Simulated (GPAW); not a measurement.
Crystal: CuO.

```
Cu O
1.0
     2.55255    0.00000    0.00000
     0.00000    2.55255    0.00000
     0.00000    0.00000    2.55255
Cu O
1 1
Direct
  0.00000 0.00000 0.00000
  0.50000 0.50000 0.50000
```

Measurements of this composition are mostly on another form, of space group No. 15.

```yaml
Program: GPAW 26.7.0
Task: relaxation of cell and atoms
Functional: AM05
Potentials_or_basis: PAW data sets generated in the run's folder for this functional
Cutoff: 800 eV
Basis: pw
k_mesh: 10 × 10 × 10
Occupations: fermi-dirac, width 0.05 eV
Spin: no spin polarisation
```

At the start: pressure 11.3 GPa; volume 8.32 Å³/atom.

Task: How do energy, volume and symmetry change on relaxing?

Result: Over 4 steps the energy falls by 16.1 meV/atom and the volume is 8.74 Å³/atom (+5.1 %); space group Pm-3m (No. 221, to 0.05 Å).

Step by step:
```
step  energy change (eV)  largest force (eV/Å)  pressure (GPa)  volume (Å³)
   1              0.0000                0.0000           11.25        16.63
   2             -0.0137                0.0000            8.18        16.84
   3             -0.0319                0.0000            0.50        17.44
   4             -0.0322                0.0000            0.02        17.48
```

Final structure:
```
Cu O
1.0
     2.59526    0.00000    0.00000
     0.00000    2.59526    0.00000
     0.00000    0.00000    2.59526
Cu O
1 1
Direct
  0.00000 0.00000 0.00000
  0.50000 0.50000 0.50000
```

Caveat: with this Cu data set, volumes or pressures lay over 1.5 % or 2 GPa off other programs in two to four cells of ten; the real-space grid changes only in steps as the cell moves; an odd number of electrons without spin polarisation forces a metal; a magnetic or distorted state may lie lower; the run has no spin polarisation.

The AM05 cell relaxation behind this (2 atoms in its input) took 80 s of wall time on one thread of Arm Neoverse V1. The host was shared with other jobs, which can slow a run.
